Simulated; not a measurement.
SnS (rocksalt) at its r2SCAN geometry, run in a plane-wave code at 2 levels of theory. The calculation is non-magnetic, and the structure need not be a phase that has been made.

The HSE06+SOC input:
```yaml
crystal:
  lattice:
    - [0.0, 2.9035646081, 2.9035646081]
    - [2.9035646081, 0.0, 2.9035646081]
    - [2.9035646081, 2.9035646081, 0.0]
  atoms:
    - { symbol: Sn, position: [0.0, 0.0, 0.0] }
    - { symbol: S, position: [0.5, 0.5, 0.5] }
kpoints:
  mp_grid: { grid: [4, 4, 4] }
  band_path:
    path:
      - [0.0, 0.0, 0.0]
      - [0.5, 0.0, 0.5]
      - [0.625, 0.25, 0.625]
      - [0.375, 0.375, 0.75]
      - [0.5, 0.5, 0.5]
      - [0.5, 0.25, 0.75]
      - [-0.062419, -0.031331, 0.468831]
      - [0.5, 0.475, 0.525]
    npoints: 1
hamiltonian:
  xc: hse06
scf:
  occupations: { method: fermi_dirac, width: 0.02 }
  n_extra_bands: 8
magnetization:
  noncollinear: true
  spin_orbit: true
output:
  eigenvalues: true
  write_density: true
  write_potential: true
  elf: true
  volumetric_format: npy
```

Main results, then, where recorded, the levels near the gap in eV from the Fermi energy (columns number the bands from 0), one row a point of the path (Γ, X, U, K, L, W, L–W (0.12), L–W (0.10)):
```
Crystal: 2 atoms, lattice volume = 48.958 Å³
Symmetry: 48 space group operations + 48 with time reversal
Magnetic group: BNS 225.117 (UNI 1619)
```
```
Basis set: ecut = 420 eV, 941 PW (Γ)
k-points: 8 of 64
SCF 1 stopped early in 5 iterations: F = -6929.275766 eV  dr2 = 2.51e-6
Exchange kernel: α = 0.2500, screened, ω = 0.2079 Å⁻¹, Wigner–Seitz truncation, v(0) = 1030.3497 eV·Å³, q-mesh 4×4×4
SCF 2 stopped early in 5 iterations: F = -6929.526003 eV  dr2 = 1.55e-6
hybrid outer 1: dexx = +4.289e-3 eV, tail = 4.37e-5 eV
SCF 3 converged in 2 iterations: F = -6929.525804 eV  dr2 = 7.40e-8
hybrid outer 2: dexx = +4.476e-7 eV, tail = 1.91e-7 eV, Δε = 4.35e-3 eV
Free energy (F): -6929.525804 eV
Fermi energy:    8.899172 eV
```
```tsv
band_10	band_11	band_12	band_13	band_14	band_15	band_16	band_17	band_18	band_19	band_20	band_21	band_22	band_23	band_24	band_25
-16.210	-16.210	-5.715	-5.715	-3.697	-3.697	-3.516	-3.516	-3.516	-3.516	4.522	4.522	5.346	5.346	5.346	5.346
-14.657	-14.657	-7.142	-7.142	-6.858	-6.858	-5.151	-5.151	-5.005	-5.005	2.937	2.937	5.438	5.438	5.905	5.905
-14.666	-14.666	-8.349	-8.349	-6.672	-6.672	-4.562	-4.562	-3.360	-3.360	3.075	3.075	3.817	3.817	5.157	5.157
-14.666	-14.666	-8.349	-8.349	-6.672	-6.672	-4.562	-4.562	-3.360	-3.360	3.075	3.075	3.817	3.817	5.157	5.157
-15.028	-15.028	-9.700	-9.700	-3.386	-3.386	-3.331	-3.331	-0.280	-0.280	0.280	0.280	1.191	1.191	1.570	1.570
-14.624	-14.624	-8.173	-8.173	-6.303	-6.303	-6.225	-6.225	-1.774	-1.774	1.689	1.689	4.529	4.529	4.592	4.592
-15.014	-15.014	-9.666	-9.666	-3.571	-3.571	-3.412	-3.412	-0.225	-0.225	-0.026	-0.026	1.417	1.417	1.942	1.942
-15.019	-15.019	-9.678	-9.678	-3.502	-3.502	-3.389	-3.389	-0.189	-0.189	-0.001	-0.001	1.362	1.362	1.815	1.815
```

With HSE06+SOC the valence top lies at L–W (0.10 of the way from L) and the conduction bottom at L–W (0.12 of the way from L), 0.16 eV higher; the smallest vertical gap, at L–W (0.10 of the way from L), is 0.19 eV.

Hartree-Fock. Against the first input these blocks differ (the band path and keys that only write files left aside):
```yaml
kpoints:
  mp_grid: { grid: [6, 6, 6] }
hamiltonian:
  xc: hf
scf:
  occupations: { method: fixed }
  n_extra_bands: 4
output:
  forces: true
  stress: true
  eigenvalues: true
```
(magnetization left out)

```
Basis set: ecut = 420 eV, 941 PW (Γ)
k-points: 16 of 216
SCF 1 stopped early in 4 iterations: F = -6836.602951 eV  dr2 = 1.47e-5
SCF 2 stopped early in 6 iterations: F = -6852.757739 eV  dr2 = 3.69e-4
hybrid outer 1: dexx = +5.504e-1 eV, tail = 9.71e-3 eV
SCF 3 stopped early in 4 iterations: F = -6852.743661 eV  dr2 = 4.85e-7
hybrid outer 2: dexx = +3.553e-4 eV, tail = 2.05e-5 eV, Δε = 6.14e-2 eV
SCF 4 converged in 5 iterations: F = -6852.743588 eV  dr2 = 2.00e-10
hybrid outer 3: dexx = +2.949e-6 eV, tail = 1.92e-7 eV, Δε = 2.05e-3 eV
SCF 5 converged in 2 iterations: F = -6852.743587 eV  dr2 = 1.02e-9
hybrid outer 4: dexx = +1.578e-8 eV, tail = 3.22e-9 eV, Δε = 2.29e-4 eV, ΔF = 1.18e-30 eV/Å
Free energy (F): -6852.743587 eV
Fermi energy:    8.829584 eV
--- Stress (GPa, compression-positive) ---
        8.643289       0.000000       0.000000
        0.000000       8.643289       0.000000
        0.000000       0.000000       8.643289
  P = ⅓ Tr σ = 8.6433 GPa (86.433 kbar)
```
```tsv
band_5	band_6	band_7	band_8	band_9	band_10	band_11	band_12
-21.822	-7.381	-5.625	-5.625	-5.625	9.925	9.925	9.925
-19.867	-10.041	-9.200	-7.481	-7.481	6.987	10.859	10.859
-19.882	-11.421	-9.466	-6.789	-4.754	7.359	8.227	10.143
-19.882	-11.421	-9.466	-6.789	-4.754	7.359	8.227	10.143
-20.347	-13.227	-5.358	-5.358	0.000	3.593	5.121	5.121
-19.829	-11.149	-8.927	-8.927	-2.995	5.712	9.231	9.231
-20.329	-13.182	-5.567	-5.417	-0.395	3.791	5.233	5.573
-20.336	-13.198	-5.495	-5.396	-0.264	3.724	5.191	5.421
```

With Hartree-Fock the gap is 3.59 eV and direct, at L. The mean pressure is +8.6 GPa (compression positive), so Hartree-Fock would enlarge the cell's volume. (The program warns that its thresholds are loose for a hybrid's stress.)

Totals of different functionals, or with and without spin-orbit coupling, can't be compared.

Only the levels marked +SOC include spin-orbit coupling.

The meshes of the hybrids are coarse, so their gaps aren't converged to the digits shown.

Small gaps with spin-orbit coupling can be splittings of inverted bands, not the fundamental gap; semilocal functionals often invert bands that the real crystal keeps in order.

Cost: 5 timed runs behind this (inputs of 2 atoms) needed 1.1 to 97 s of wall time each (median 6.6 s), on 2 threads of Arm Neoverse V2. Among them: r2SCAN relaxation, 6.6 s. Launch command: `dft run input.yaml --threads 2 --pin off --max-ram 2211MiB --backend cpu --events-out ev --progress --plain --runs-dir out`. The hosts were shared, so the times are rough. The program was a development build.
